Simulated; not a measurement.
# TiSe (zincblende): a single-point run

Aim: a sound single-point run of TiSe (zincblende). The structure is shown as the input types it.

Method: Kohn-Sham DFT, with the functional, basis and potentials that each input names (as first typed).

2 further runs of the same task are left out: 2 that didn't finish. Runs told in other sessions of the task aren't counted.

## 1. The system as given

Symmetry: F-43m, No. 216, cubic system. The conventional cell has a = 5.905 Å, b = 5.905 Å, c = 5.905 Å, α = 90.00°, β = 90.00°, γ = 90.00°. Ti (site symmetry -43m) has 4 Se at 2.56 Å in its first shell of neighbours. Around Se (site symmetry -43m) lie 4 Ti at 2.56 Å.

Coordinates:

```
CELL_PARAMETERS angstrom
0.00000 2.95256 2.95256
2.95256 0.00000 2.95256
2.95256 2.95256 0.00000
ATOMIC_POSITIONS crystal
Ti 0.00000 0.00000 0.00000
Se 0.25000 0.25000 0.25000
```

## 2. The run

File input.yaml:

```yaml
crystal:
  lattice:
    - [0.0, 2.9525565233, 2.9525565233]
    - [2.9525565233, 0.0, 2.9525565233]
    - [2.9525565233, 2.9525565233, 0.0]
  atoms:
    - { symbol: Ti, position: [0.0, 0.0, 0.0], spin: 2.0 }
    - { symbol: Se, position: [0.25, 0.25, 0.25] }
basis:
  ecutwfc: 500
  ecutrho_ratio: 4
kpoints:
  mp_grid: { grid: [10, 10, 10] }
hamiltonian:
  xc: r2scan
  hubbard: { sites: [{ species: Ti, l: d, u_eff: 20.0 }] }
scf:
  occupations: { method: gaussian, width: 0.05 }
  max_iter: 75
output:
  forces: true
  stress: true
magnetization:
  spin_polarized: true
```

Launch:

```sh
> dft run input.yaml --threads 2 --pin off --max-ram 2662MiB --backend cpu --events-out ev --progress --plain --runs-dir out
```

Q: Will this input give a usable result? If not, why, and what should change?

The program finished normally, with warnings (stability check not made). It gives a pressure of 24 GPa, which is large; a structure far from rest gives such values too, whatever the setting.

The suspect setting: hamiltonian.hubbard.sites is [{species: Ti, l: d, u_eff: 20.0}]. The U is far outside the few eV that correlated shells need; it reshapes the shell's occupations.

Run again and compare: delete hamiltonian.hubbard.sites.

Cost: of two timed runs behind this (inputs of 2 atoms), the shorter needed 19 s of wall time and the longer 62 s, on 2 threads of Arm Neoverse V2. Of these: r2SCAN single point, 19 s. The hosts were shared, so the times are rough. The program was a development build.
